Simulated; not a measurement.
Input, command and steps of a relaxation.

```yaml
crystal:
  lattice:
    - [-3.2190952602, 3.2190952602, 2.4782495983]
    - [3.2190952602, -3.2190952602, 2.4782495983]
    - [3.2190952602, 3.2190952602, -2.4782495983]
  atoms:
    - { symbol: As, position: [0.1585, 0.6585, 0.817] }
    - { symbol: As, position: [0.6585, 0.8415, 0.5] }
    - { symbol: As, position: [0.8415, 0.3415, 0.183] }
    - { symbol: As, position: [0.3415, 0.1585, 0.5] }
    - { symbol: O, position: [0.75, 0.75, 0.0] }
    - { symbol: O, position: [0.25, 0.25, 0.0] }
basis:
  ecutwfc: 420
kpoints:
  mp_grid: { grid: [4, 4, 4] }
hamiltonian:
  xc: pbe
scf:
  occupations: { method: gaussian, width: 0.1 }
  lower_state_search: "off"
output:
  forces: true
  stress: true
  eigenvalues: true
relax:
  adjacent_minimum: "off"
  f_tol: 0.04
  max_steps: 70
  cell: { stress_tol: 0.4 }
```

```bash
dft run input.yaml --threads 1 --pin off --max-ram 2560MiB --backend cpu --events-out ev --progress --plain --runs-dir out
```

Level of theory: DFT PBE, scalar-relativistic, plane waves, PAW.

Of 9 frames 8 are shown, positions in Å and forces in eV/Å; the SCF threshold varies from step to step. Steps run on the plane waves of an earlier cell, with a Pulay correction in the pressure. The basis is chosen afresh for the last frame, the zero of the energies, and at times for earlier ones too; energy and pressure step there, also at an unchanged geometry. Here that happened at step 7 (-2 meV/atom, 0.1 GPa); the frames before carry an error of that size.

```xyz
6
Lattice="-3.2191 3.2191 2.4783 3.2191 -3.2191 2.4783 3.2191 3.2191 -2.4783" Properties=species:S:1:pos:R:3:forces:R:3 pbc="T T T" step=1 free_energy_over_end_meV_per_atom=262.61 pressure_GPa=-10.54
As    4.2395    1.0205    0.0000    0.0116    0.0116    0.0000
As    2.1986    1.0205    2.4783   -0.0116    0.0116    0.0000
As   -1.0205    2.1986    2.4783   -0.0116   -0.0116    0.0000
As    1.0205    2.1986    0.0000    0.0116   -0.0116    0.0000
O     0.0000    0.0000    3.7174    0.0000    0.0000    0.0000
O     0.0000    0.0000    1.2391    0.0000    0.0000    0.0000
6
Lattice="-3.0622 3.0622 2.4315 3.0622 -3.0622 2.4315 3.0622 3.0622 -2.4315" Properties=species:S:1:pos:R:3:forces:R:3 pbc="T T T" step=2 free_energy_over_end_meV_per_atom=152.59 pressure_GPa=-2.89
As    4.0332    0.9710    0.0000    0.1449    0.1449    0.0000
As    2.0912    0.9710    2.4315   -0.1449    0.1449    0.0000
As   -0.9710    2.0912    2.4315   -0.1449   -0.1449    0.0000
As    0.9710    2.0912    0.0000    0.1449   -0.1449    0.0000
O     0.0000    0.0000    3.6472    0.0000    0.0000    0.0000
O     0.0000    0.0000    1.2157    0.0000    0.0000    0.0000
6
Lattice="-2.9050 2.9050 2.5085 2.9050 -2.9050 2.5085 2.9050 2.9050 -2.5085" Properties=species:S:1:pos:R:3:forces:R:3 pbc="T T T" step=3 free_energy_over_end_meV_per_atom=57.93 pressure_GPa=3.98
As    3.8488    0.9438    0.0000    0.2131    0.2131    0.0000
As    1.9612    0.9438    2.5085   -0.2131    0.2131    0.0000
As   -0.9438    1.9612    2.5085   -0.2131   -0.2131    0.0000
As    0.9438    1.9612    0.0000    0.2131   -0.2131    0.0000
O     0.0000    0.0000    3.7627    0.0000    0.0000    0.0000
O     0.0000    0.0000    1.2542    0.0000    0.0000    0.0000
6
Lattice="-2.8330 2.8330 2.6292 2.8330 -2.8330 2.6292 2.8330 2.8330 -2.6292" Properties=species:S:1:pos:R:3:forces:R:3 pbc="T T T" step=4 free_energy_over_end_meV_per_atom=14.20 pressure_GPa=4.42
As    3.7796    0.9466    0.0000    0.0563    0.0563    0.0000
As    1.8864    0.9466    2.6292   -0.0563    0.0563    0.0000
As   -0.9466    1.8864    2.6292   -0.0563   -0.0563    0.0000
As    0.9466    1.8864    0.0000    0.0563   -0.0563    0.0000
O     0.0000    0.0000    3.9438    0.0000    0.0000    0.0000
O     0.0000    0.0000    1.3146    0.0000    0.0000    0.0000
6
Lattice="-2.8570 2.8570 2.7203 2.8570 -2.8570 2.7203 2.8570 2.8570 -2.7203" Properties=species:S:1:pos:R:3:forces:R:3 pbc="T T T" step=5 free_energy_over_end_meV_per_atom=3.98 pressure_GPa=-1.25
As    3.8244    0.9675    0.0000    0.0061    0.0061    0.0000
As    1.8895    0.9675    2.7203   -0.0061    0.0061    0.0000
As   -0.9675    1.8895    2.7203   -0.0061   -0.0061    0.0000
As    0.9675    1.8895    0.0000    0.0061   -0.0061    0.0000
O     0.0000    0.0000    4.0805    0.0000    0.0000    0.0000
O     0.0000    0.0000    1.3602    0.0000    0.0000    0.0000
6
Lattice="-2.8330 2.8330 2.7368 2.8330 -2.8330 2.7368 2.8330 2.8330 -2.7368" Properties=species:S:1:pos:R:3:forces:R:3 pbc="T T T" step=6 free_energy_over_end_meV_per_atom=2.52 pressure_GPa=0.16
As    3.7949    0.9619    0.0000   -0.0159   -0.0159    0.0000
As    1.8711    0.9619    2.7368    0.0159   -0.0159    0.0000
As   -0.9619    1.8711    2.7368    0.0159    0.0159    0.0000
As    0.9619    1.8711    0.0000   -0.0159    0.0159    0.0000
O     0.0000    0.0000    4.1052    0.0000    0.0000    0.0000
O     0.0000    0.0000    1.3684    0.0000    0.0000    0.0000
6
Lattice="-2.8330 2.8330 2.7368 2.8330 -2.8330 2.7368 2.8330 2.8330 -2.7368" Properties=species:S:1:pos:R:3:forces:R:3 pbc="T T T" step=7 free_energy_over_end_meV_per_atom=0.24 pressure_GPa=0.29
As    3.7949    0.9619    0.0000   -0.0166   -0.0166    0.0000
As    1.8711    0.9619    2.7368    0.0166   -0.0166    0.0000
As   -0.9619    1.8711    2.7368    0.0166    0.0166    0.0000
As    0.9619    1.8711    0.0000   -0.0166    0.0166    0.0000
O     0.0000    0.0000    4.1052    0.0000    0.0000    0.0000
O     0.0000    0.0000    1.3684    0.0000    0.0000    0.0000
6
Lattice="-2.8303 2.8303 2.7485 2.8303 -2.8303 2.7485 2.8303 2.8303 -2.7485" Properties=species:S:1:pos:R:3:forces:R:3 pbc="T T T" step=9 free_energy_over_end_meV_per_atom=0.00 pressure_GPa=0.17
As    3.7909    0.9605    0.0000   -0.0205   -0.0205    0.0000
As    1.8698    0.9605    2.7485    0.0205   -0.0205    0.0000
As   -0.9605    1.8698    2.7485    0.0205    0.0205    0.0000
As    0.9605    1.8698    0.0000   -0.0205    0.0205    0.0000
O     0.0000    0.0000    4.1227    0.0000    0.0000    0.0000
O     0.0000    0.0000    1.3742    0.0000    0.0000    0.0000
```

The start puts this composition into another compound's structure type, which needn't suit it. At the end the space group is I4/mcm (tolerance 0.05 Å).

Time: 34 s on 1 thread of Arm Neoverse V2, on a shared host, peak memory 0.37 GiB.

The k mesh is coarse.